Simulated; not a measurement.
Method: DFT PBE, scalar-relativistic, plane waves, PAW. All cells share a 420 eV cutoff and Γ-centred k meshes spaced about 0.3 Å⁻¹ or finer (0.25 for metals, 2π included). No spin polarisation.

Structures of Ge3B2C3, relaxed with PBE:

#1.

Space group R3m:H (No. 160). a = 6.243 Å, b = 6.243 Å, c = 7.935 Å, α = 90.00°, β = 90.00°, γ = 120.00°
```csv
atom,site,symmetry,x,y,z
Ge,9b,.m,0.6707,0.8353,0.3255
B,3a,3m,0.3333,0.6667,0.6749
B,3a,3m,0.3333,0.6667,0.4518
C,9b,.m,0.1500,0.2999,0.0766
```

#2.

Space group P3m1 (No. 156). a = 3.140 Å, b = 3.140 Å, c = 10.517 Å, α = 90.00°, β = 90.00°, γ = 120.00°
| atom | site | symmetry | x | y | z |
| --- | --- | --- | --- | --- | --- |
| Ge | 1b | 3m. | 0.3333 | 0.6667 | 0.2502 |
| Ge | 1a | 3m. | 0.0000 | 0.0000 | 0.5080 |
| Ge | 1a | 3m. | 0.0000 | 0.0000 | 0.9945 |
| B | 1b | 3m. | 0.3333 | 0.6667 | 0.7336 |
| B | 1b | 3m. | 0.3333 | 0.6667 | 0.8951 |
| C | 1a | 3m. | 0.0000 | 0.0000 | 0.6992 |
| C | 1a | 3m. | 0.0000 | 0.0000 | 0.1813 |
| C | 1b | 3m. | 0.3333 | 0.6667 | 0.4381 |

With PBE the energies per atom relative to #1 are: #2 +92 meV.

Question: Does r2SCAN, as single points on these cells at 500 eV, keep the order?

Answer: The order stays #1 < #2.

| cell | group | coarse PBE screen (meV/atom, to 10) | PBE, fine mesh (meV/atom) | r2SCAN at the PBE cell (meV/atom) | r2SCAN pressure (GPa) | gap PBE (eV) | gap r2SCAN (eV) |
| --- | --- | --- | --- | --- | --- | --- | --- |
| #1 | R3m | 0 | 0 | 0 | -3.3 | 0.00 | 0.00 |
| #2 | P3m1 | 90 | 92 | 88 | -3.4 | 0.00 | 0.00 |

Energies count from #1, gaps are read on the mesh, and pressure is positive in compression.

Even the lowest cell shown lies +0.60 eV/atom against the elements' standard structures at this level. Cells relaxed within their symmetry can be saddle points.

Wall time of the runs with 8 atoms in the input, where recorded: r2SCAN single point (2 runs), 18 to 34 s each; PBE cell relaxation (2 runs), 41 s to 1.8 min each. They ran on one thread of Intel Xeon Platinum 8488C (Sapphire Rapids). Launch command: `dft run input.yaml --threads 1 --pin off --max-ram 2560MiB --backend cpu --events-out ev --progress --plain --runs-dir out`. Each time covers all that its run computed. The hosts were shared with other jobs. The program was a development build.
